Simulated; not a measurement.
# SrTe (CsCl type): equation of state and elastic constants

An exercise on one series of results from a longer session: the logs are not shown, and one member is left open.

Method: DFT PBEsol, scalar-relativistic, plane waves, PAW.

### The structure to begin with

It takes space group Pm-3m (No. 221, cubic). The conventional cell has a = 4.015 Å, b = 4.015 Å, c = 4.015 Å, α = 90.00°, β = 90.00°, γ = 90.00°. Around Sr (site symmetry m-3m) lie 8 Te at 3.48 Å. Te (site symmetry m-3m) has 8 Sr at 3.48 Å as nearest neighbours.

As a file:

```
CELL_PARAMETERS angstrom
4.01482 0.00000 0.00000
0.00000 4.01482 0.00000
0.00000 0.00000 4.01482
ATOMIC_POSITIONS crystal
Sr 0.00000 0.00000 0.00000
Te 0.50000 0.50000 0.50000
```

An earlier run at PBEsol left this cell at 32.357 Å³/atom and 0.00 GPa (8×8×8 mesh).

Volume factors to run: 0.980, 1.020, 0.960, 1.040.

Set-up of the first run:

input.yaml reads:

```yaml
crystal:
  lattice:
    - [3.9878720886, 0.0, 0.0]
    - [0.0, 3.9878720886, 0.0]
    - [0.0, 0.0, 3.9878720886]
  atoms:
    - { symbol: Sr, position: [0.0, 0.0, 0.0] }
    - { symbol: Te, position: [0.5, 0.5, 0.5] }
basis:
  ecutwfc: 420
  ecutrho_ratio: 4
kpoints:
  mp_grid: { grid: [8, 8, 8] }
hamiltonian:
  xc: pbesol
scf:
  occupations: { method: gaussian, width: 0.05 }
output:
  forces: true
  stress: true
  eigenvalues: true
```

Among the steps run: Scaling the volume by 0.980; Scaling the volume by 1.020; Volume × 0.960; At 1.040 of the relaxed volume.

One of the session's tables, all rows but one given; the rest of the session is left out.

It belongs to the step «The fit». 

```
volume (Å³/atom)  energy (meV/atom)  pressure (GPa)
          31.063               6.82            1.75
          31.710                  ?               ?
          32.357               0.00            0.00
          33.004               1.54           -0.75
          33.651               5.95           -1.42
```

Q: Estimate the row for volume (Å³/atom) = 31.710 from the others.

Worked estimate for «energy (meV/atom)». A straight line through the neighbours (31.063, 6.82) and (32.357, 0.00) gives 6.82 + (0.00 − 6.82) × (31.710 − 31.063) / (32.357 − 31.063) = 3.41; a parabola fitted to 3 rows on both sides gives 1.76.

**Answer.** energy (meV/atom): 1.64; pressure (GPa): 0.83. In «energy (meV/atom)» the line misses by +1.77 and the parabola by +0.12.

Wall time of the runs with 2 atoms in the input, where recorded: PBEsol single point (5 runs), 1.6 to 4.9 s each; PBEsol elastic-constant run, 13 s. They ran on 4 threads (processor not recorded). This isn't a like-for-like benchmark. The program was a development build.
